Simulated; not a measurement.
La$_{4}$Co$_{4}$Si$_{3}$: reading a single point

```xyz
11
Lattice="7.2334 0.0096 0.0588 0.0058 4.4607 0.0129 0.0606 0.0220 7.5307" Properties=species:S:1:pos:R:3 pbc="T T T"
La    7.2451    1.0804    5.2681
La    3.8019    3.3122    1.5094
La    3.6075    1.1104    6.1867
La    7.2537    3.3234    2.2909
Co    1.0865    1.1211    0.4519
Co    2.5208    3.3653    4.2865
Co    4.7143    1.1522    3.3427
Co    6.2392    3.4323    7.1198
Si    2.2310    1.1584    2.9782
Si    1.4678    3.3559    6.7778
Si    5.0942    3.3690    4.6649
```

Method: r2SCAN, no spin polarisation; PAW, plane waves to 500 eV, 3×4×3 (shifted by 0.5, 0.5, 0 steps) mesh, fermi-dirac occupations (width 0.1 eV), atoms fixed.

What does the stress say?

The pressure is -8.9 GPa (compression positive), so with the atoms held at these fractions the cell would first shrink; the forces are large, so a full relaxation may end otherwise. The principal stresses -11.0, -8.5, -7.1 GPa differ, so its shape would change too.

Is there a gap?

It is a metal, with about 12 states/eV a cell as the mean within 0.25 eV of the Fermi level, mostly Co d (51 %), La d (23 %) and Si p (13 %).

Where is the largest force?

The largest is on Co7: 1.70 eV/Å, components (-1.02, 0.02, 1.36). It makes 61° with the line to a nearest neighbour, Si9 at 2.51 Å.

Is it stable against the elements?

-0.12 eV an atom against the elements' usual phases (free molecules for gases, crystals otherwise, with no correction for O₂ or N₂), so it is bound against them; other compounds may still compete. Relaxing would lower it.

Origin: a cell with a point defect, so it need not be a known compound. Caveats: no spin polarisation, so a magnetic state may lie lower; the k mesh is coarse if the cell is a metal; atoms or cell far from equilibrium; f levels without a U or exact exchange are poorly placed.

Cost: the run behind this (11 atoms in its input) needed 3 min of wall time on 2 threads (processor not recorded). The program was a development build.
